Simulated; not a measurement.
## 4 guesses for BiSb3O and where they end

These are results of DFT PBE, scalar-relativistic, plane waves, PAW, not measurements. All cells share a 420 eV cutoff and Γ-centred k meshes spaced at most about 0.3 Å⁻¹ (about 0.25 or finer for metals, 2π included). No spin polarisation in the final relaxations.

Each guess was relaxed in cell and atoms at zero pressure, within the symmetry of its start. These are static total energies at zero pressure. Coordination counts Bi or Sb atoms around O (for each partner element, those within 1.25 times its shortest distance or 1.15 times the sum of covalent radii, where it is the nearest in units of that sum or under 1.3; a plus sign parts groups by distance over the sum of covalent radii; the shortest distance is added where it exceeds 1.18 times the sum of covalent radii).

```tsv
guess	made from	start group	V start (Å³/atom)	end group	V end (Å³/atom)	coordination at the end	gap on mesh (eV)	E over the lowest end (meV/atom)
1	NdCoO3 type	Pm-3m	21.1	Pm-3m (antiperovskite)	23.8	O 6 from 2.5 Å	0	112
2	random cell	I-4m2	30.8	I-4m2	28.4	O 2	0	0
3	random cell	P6/mmm	41.4	P6/mmm	30.8	O 2	0	389
4	AgNO3 type	R3m	29.8	?	?	?	?	?
```

Guess 4 as it starts:

```
Sb Bi O
1.0
     3.40588    1.96639    3.71003
    -3.40588    1.96639    3.71003
     0.00000   -3.93278    3.71003
Sb Bi O
3 1 1
Direct
  0.55730 0.15710 0.55730
  0.55730 0.55730 0.15710
  0.15710 0.55730 0.55730
  0.00000 0.00000 0.00000
  0.42690 0.42690 0.42690
```

Q: Fill in the missing row: what does this guess relax into, and where does it rank?

A: It ends in space group R3m (No. 160), with a = 6.954 Å, c = 9.085 Å, 25.4 Å³/atom and no gap. It lies 96 meV/atom over the lowest end, above guess 2 and below guess 1. Counting Bi or Sb atoms around O, this end has O 3+3 and the lowest (guess 2) has O 2.

```yaml
crystal:
  lattice:
    - [3.47689, 2.00738, 3.02839]
    - [-3.47689, 2.00738, 3.02839]
    - [0.00000, -4.01476, 3.02839]
  atoms:
    - { symbol: Sb, position: [0.54521, 0.08567, 0.54521] }
    - { symbol: Sb, position: [0.54521, 0.54521, 0.08567] }
    - { symbol: Sb, position: [0.08567, 0.54521, 0.54521] }
    - { symbol: Bi, position: [0.98186, 0.98186, 0.98186] }
    - { symbol: O, position: [0.54066, 0.54066, 0.54066] }
```

The zero of energy is the elements' standard structures at the same level (O₂ as a molecule); no fitted shifts are applied.

Q: Is the lowest end bound against the elements?

A: Yes: its formation energy is −0.12 eV/atom. It lies below the elements, which doesn't yet make it stable against other compounds or structures.

These runs have no spin–orbit coupling, which can matter for Bi and Sb. Cells relaxed within their symmetry can be saddle points. A lower structure may well exist outside this small set. Some structure types and database cells were kept out of the candidates from the start, so a known form may be missing.

Timing: 4 of the runs behind this (PBE cell relaxation; inputs of 5 atoms) took 40 s to 2.5 min of wall time each, on one thread of Intel Xeon Platinum 8259CL (Skylake/Cascade Lake). Launch command: `dft run input.yaml --threads 1 --pin off --max-ram 2560MiB --backend cpu --events-out ev --progress --plain --runs-dir out`. The hosts were shared, and the program was a development build.
